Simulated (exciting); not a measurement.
# IrRu (P4/mmm) in exciting: settings compared

The runs below take IrRu through electric field gradients, real-space fields, with PBEsol+TS, LDA-HL.

Program: exciting sodium. These are calculated values, not measurements. Logs are shortened: lines on timing, memory, paths and dates and some standing lists are left out, and cuts for length are marked.

### Step 1. The structure

The structure is tetragonal, space group P4/mmm (No. 123). Conventional cell: a = 2.758 Å, b = 2.758 Å, c = 3.900 Å, α = 90.00°, β = 90.00°, γ = 90.00°. Ru (site symmetry 4/mmm) is surrounded by 8 Ir at 2.76 Å and 4 Ru at 2.76 Å. Ir (site symmetry 4/mmm) has 8 Ru at 2.76 Å and 4 Ir at 2.76 Å as nearest neighbours.

The cell was built by a generator and needn't be a form met in nature.

### Step 2. Electric field gradients, PBEsol+TS, spin-orbit coupling, no magnetisation

The input, run_exciting.py:

```python
import subprocess
import xml.etree.ElementTree as ET
from ase.io import read
from ase.units import Bohr

atoms = read("IrRu.cif")
import spglib
from ase import Atoms
cell, positions, numbers = spglib.find_primitive((atoms.cell[:], atoms.get_scaled_positions(), atoms.numbers), symprec=1e-5)
atoms = Atoms(numbers, cell=cell, scaled_positions=positions, pbc=True)
rmt = {'Ru': 2.3, 'Ir': 2.3}  # bohr
tasks = """
<groundstate do="fromscratch" ngridk="10 10 7" rgkmax="9" gmaxvr="14" lmaxapw="10" lmaxmat="10" lmaxvr="8" xctype="GGA_PBE_SOL" stype="Methfessel-Paxton 1" swidth="0.00499791" nempty="54" ValenceRelativity="iora*" epsengy="1e-05" epspot="1e-05" maxscl="60" tforce="true" outputlevel="normal">
  <spin spinorb="true"/>
</groundstate>
<properties>
  <EFG/>
  <mossbauer/>
  <TSvdW/>
</properties>
"""

root = ET.Element("input")
ET.SubElement(root, "title").text = "IrRu"
structure = ET.SubElement(root, "structure", speciespath="./", tshift="false")
crystal = ET.SubElement(structure, "crystal", scale="1.0")
for vector in atoms.cell / Bohr:
    ET.SubElement(crystal, "basevect").text = " ".join(f"{x:.12f}" for x in vector)
symbols = atoms.get_chemical_symbols()
for element in dict.fromkeys(symbols):
    species = ET.SubElement(structure, "species", speciesfile=element + ".xml", rmt=str(rmt[element]))
    for symbol, position in zip(symbols, atoms.get_scaled_positions(wrap=False)):
        if symbol == element:
            ET.SubElement(species, "atom", coord=" ".join(f"{x:.12f}" for x in position))
root.extend(ET.fromstring("<tasks>" + tasks + "</tasks>"))
ET.indent(root)
ET.ElementTree(root).write("input.xml")
subprocess.run(["exciting_smp"], check=True)
```

The input, IrRu.cif:

```cif
data_IrRu
_cell_length_a 2.75768628
_cell_length_b 2.75768628
_cell_length_c 3.89973641
_cell_angle_alpha 90.00000000
_cell_angle_beta 90.00000000
_cell_angle_gamma 90.00000000
_space_group_name_H-M_alt 'P4/mmm'
_space_group_name_Hall '-P 4 2'
_space_group_IT_number 123
loop_
_space_group_symop_operation_xyz
'x,y,z'
'-x,-y,-z'
'-y,x,z'
'y,-x,-z'
'-x,-y,z'
'x,y,-z'
'y,-x,z'
'-y,x,-z'
'x,-y,-z'
'-x,y,z'
'-y,-x,-z'
'y,x,z'
'-x,y,-z'
'x,-y,z'
'y,x,-z'
'-y,-x,z'
loop_
_atom_site_label
_atom_site_type_symbol
_atom_site_symmetry_multiplicity
_atom_site_Wyckoff_symbol
_atom_site_fract_x
_atom_site_fract_y
_atom_site_fract_z
_atom_site_occupancy
Ru1 Ru 1 a 0.0000000000 0.0000000000 0.0000000000 1
Ir1 Ir 1 d 0.5000000000 0.5000000000 0.5000000000 1
```

Potentials or basis: all-electron LAPW+lo, shipped species files, valence relativity iora*.

Started as:

```sh
OMP_NUM_THREADS=1 python run_exciting.py
```

Output:

```text
================================================================================
EXCITING SODIUM started
[... 10 lines left out ...]

 Lattice vectors (cartesian) :
      5.2112718102      0.0000000000      0.0000000000
      0.0000000000      5.2112718102      0.0000000000
      0.0000000000      0.0000000000      7.3694337779

 Reciprocal lattice vectors (cartesian) :
      1.2056913429      0.0000000000      0.0000000000
      0.0000000000      1.2056913429      0.0000000000
      0.0000000000      0.0000000000      0.8526008234

 Unit cell volume                           :     200.1343209972
 Brillouin zone volume                      :       1.2394186675

 Species :    1 (Ru)
     parameters loaded from                 :    Ru.xml
     name                                   :    ruthenium
     nuclear charge                         :     -44.00000000
     electronic charge                      :      44.00000000
     atomic mass                            :  184239.33920000
     muffin-tin radius                      :       2.30000000
     # of radial points in muffin-tin       :     400

     atomic positions (lattice) :
       1 :   0.00000000  0.00000000  0.00000000

 Species :    2 (Ir)
     parameters loaded from                 :    Ir.xml
     name                                   :    iridium
     nuclear charge                         :     -77.00000000
     electronic charge                      :      77.00000000
     atomic mass                            :  350390.15590000
     muffin-tin radius                      :       2.30000000
     # of radial points in muffin-tin       :     450

     atomic positions (lattice) :
       1 :   0.50000000  0.50000000  0.50000000

 Total number of atoms per unit cell        :       2

 Spin treatment                             :    spin-polarised
 Spin-orbit coupling is included
 Global magnetic field (cartesian) :        0.00000000   0.00000000   0.00000000
 non-collinear magnetisation

 Number of Bravais lattice symmetries       :      16
 Number of crystal symmetries               :      16

 k-point grid                               :      10   10    7
 Total number of k-points                   :      84
 k-point set is reduced with crystal symmetries

 R^MT_min * |G+k|_max (rgkmax)              :       9.00000000
 Species with R^MT_min                      :       1 (Ru)
 Maximum |G+k| for APW functions            :       3.91304348
 Maximum |G| for potential and density      :      14.00000000

 G-vector grid sizes                        :      24    24    36
 Total number of G-vectors                  :    9301

 Maximum angular momentum used for
     APW functions                          :      10
     computing H and O matrix elements      :      10
     potential and density                  :       8
     inner part of muffin-tin               :       2

 Total nuclear charge                       :    -121.00000000
 Total electronic charge                    :     121.00000000
 Total core charge                          :      76.00000000
 Total valence charge                       :      45.00000000

 Number of empty states                     :      54
 Total number of valence states             :     154

 Maximum Hamiltonian size                   :     260
 Maximum number of plane-waves              :     221
 Total number of local-orbitals             :      39

 Exchange-correlation type                  :      22
     PBEsol, Phys. Rev. Lett. 100, 136406 (2008)
     Generalised gradient approximation (GGA)

 Smearing scheme                            :    Methfessel-Paxton order 1, Phys. Rev. B 40, 3616 (1989)
 Smearing width                             :       0.00499791

 Using multisecant Broyden potential mixing
[... 6 lines left out ...]
* Groundstate module started                                                   *
********************************************************************************
 Output level for this task is set to normal

++++++++++++++++++++++++++++++++++++++++++++++++++++++++++++++++++++++++++++++++
[... 5 lines left out ...]
+ SCF iteration number :    1                                                  +
++++++++++++++++++++++++++++++++++++++++++++++++++++++++++++++++++++++++++++++++
 Total energy                               :    -22365.74440971
 _______________________________________________________________
 Fermi energy                               :         0.54055031
 Kinetic energy                             :     25065.78983987
 Coulomb energy                             :    -46956.51566219
 Exchange energy                            :      -467.08195746
 Correlation energy                         :        -7.93662994
 No external B-field energy in total energy

 DOS at Fermi energy (states/Ha/cell)       :        42.98060722

 Electron charges :
     core                                   :        76.00000000
     core leakage                           :         0.00311337
     valence                                :        45.00000000
     interstitial                           :         4.82563081
     charge in muffin-tin spheres :
                  atom     1    Ru          :        41.11149545
                  atom     2    Ir          :        75.06287374
     total charge in muffin-tins            :       116.17436919
     total charge                           :       121.00000000

 Moments :
     interstitial                 :    -0.00000000     0.00000000     0.00000000
     moment in muffin-tin spheres :
         atom     1    Ru         :     0.00000000     0.00000000     0.00000000
         atom     2    Ir         :     0.00000000     0.00000000     0.00000000
     total moment in muffin-tins  :     0.00000000     0.00000000     0.00000000
     total moment                 :    -0.00000000     0.00000000     0.00000000
[... 585 lines left out ...]
 Electron charges :
     core                                   :        76.00000000
     core leakage                           :         0.00294270
     valence                                :        45.00000000
     interstitial                           :         4.45937268
     charge in muffin-tin spheres :
                  atom     1    Ru          :        41.93481585
                  atom     2    Ir          :        74.60581147
     total charge in muffin-tins            :       116.54062732
     total charge                           :       121.00000000

 Moments :
     interstitial                 :    -0.00000000     0.00000000    -0.00000000
     moment in muffin-tin spheres :
         atom     1    Ru         :     0.00000000     0.00000000     0.00000000
         atom     2    Ir         :     0.00000000     0.00000000     0.00000000
     total moment in muffin-tins  :     0.00000000     0.00000000     0.00000000
     total moment                 :    -0.00000000     0.00000000    -0.00000000

 RMS change in effective potential (target) :  0.227269E-07  ( 0.100000E-04)
 Absolute change in total energy   (target) :  0.385800E-06  ( 0.100000E-04)
 Charge distance                   (target) :  0.510582E-09  ( 0.100000E-04)
 Abs. change in max-nonIBS-force   (target) :   0.00000      ( 0.500000E-04)

++++++++++++++++++++++++++++++++++++++++++++++++++++++++++++++++++++++++++++++++
| Convergency criteria checked for the last 2 iterations                       +
| Convergence targets achieved. Performing final SCF iteration                 +
++++++++++++++++++++++++++++++++++++++++++++++++++++++++++++++++++++++++++++++++
 Total energy                               :    -22382.72295349
 _______________________________________________________________
 Fermi energy                               :         0.48596644
 Kinetic energy                             :     25057.90746400
 Coulomb energy                             :    -46965.08367157
 Exchange energy                            :      -467.61015443
 Correlation energy                         :        -7.93659149
 No external B-field energy in total energy

 DOS at Fermi energy (states/Ha/cell)       :        48.78338862

 Electron charges :
     core                                   :        76.00000000
     core leakage                           :         0.00294270
     valence                                :        45.00000000
     interstitial                           :         4.45937265
     charge in muffin-tin spheres :
                  atom     1    Ru          :        41.93481584
                  atom     2    Ir          :        74.60581151
     total charge in muffin-tins            :       116.54062735
     total charge                           :       121.00000000

 Moments :
     interstitial                 :    -0.00000000     0.00000000    -0.00000000
     moment in muffin-tin spheres :
         atom     1    Ru         :     0.00000000     0.00000000     0.00000000
         atom     2    Ir         :     0.00000000     0.00000000     0.00000000
     total moment in muffin-tins  :     0.00000000     0.00000000     0.00000000
     total moment                 :    -0.00000000     0.00000000    -0.00000000

++++++++++++++++++++++++++++++++++++++++++++++++++++++++++++++++++++++++++++++++
+ Self-consistent loop stopped                                                 +
++++++++++++++++++++++++++++++++++++++++++++++++++++++++++++++++++++++++++++++++
 STATE.OUT is written

--------------------------------------------------------------------------------
- Writing atomic positions and forces                                          -
--------------------------------------------------------------------------------

 Atomic positions (lattice) :
 atom     1  Ru  :     0.00000000    0.00000000    0.00000000
 atom     2  Ir  :     0.50000000    0.50000000    0.50000000

 Total atomic forces including IBS (cartesian) :
 atom     1  Ru  :     0.00000000    0.00000000    0.00000000
 atom     2  Ir  :     0.00000000    0.00000000    0.00000000

 Atomic force components including IBS (cartesian) :
 atom     1  Ru  :    -0.00000000   -0.00000000    0.00000000   HF force
                 :    -0.00000000    0.00000000    0.00000000   core correction
                 :     0.00000000    0.00000000    0.00000000   IBS correction
 atom     2  Ir  :     0.00000000    0.00000000    0.00000000   HF force
                 :     0.00000000   -0.00000000    0.00000000   core correction
                 :     0.00000000    0.00000000    0.00000000   IBS correction

********************************************************************************
* Groundstate module stopped                                                   *
********************************************************************************

--------------------------------------------------------------------------------
- CAUTION! Warnings have been written in file WARNING.OUT !                    -
--------------------------------------------------------------------------------
================================================================================
| EXCITING SODIUM stopped                                                      =
================================================================================
```

It took 6.6 min on 1 thread of Arm Neoverse V2, shared host; peak memory 0.16 GiB.

Results:

| Quantity | Value |
| --- | --- |
| Band gap on the k mesh | none (metal or under the smearing width) |
| All electrons inside the program's atomic spheres | Ru 41.93; Ir 74.61 (radii Ru 2.3, Ir 2.3 bohr) |
| Dispersion energy per atom | -0.689 eV |
| Density of states at the Fermi level | 1.79 states/eV per cell |

Levels at points of the mesh, in eV from the Fermi level:
| k point | band 44 | band 45 | band 46 | band 47 | band 48 | band 49 |
| --- | --- | --- | --- | --- | --- | --- |
| (0.00, 0.00, 0.00) | -0.48 | 1.16 | 1.16 | 1.56 | 1.56 | 2.03 |
| (0.50, 0.00, 0.00) | -1.25 | -0.86 | -0.86 | -0.40 | -0.40 | 3.08 |
| (0.50, 0.50, 0.00) | 1.73 | 1.99 | 1.99 | 2.09 | 2.09 | 2.19 |

Electric field gradients, principal values (1e21 V/m²):
```
atom     Vxx     Vyy    Vzz     η
1 Ru  -0.137  -0.137  0.275  0.00
2 Ir  -0.347  -0.347  0.694  0.00
```

Caveat: the field gradient of a metal still moves by tens of percent with the k mesh; total energies with spin-orbit coupling aren't reliable in this program, so none is listed and the log's shouldn't be used; the dispersion energy is computed afterwards and isn't part of the total energy; EFG.OUT prints the tensor in atomic units and with the sign opposite to the usual one.

(Part 1 of 2 ends here.)
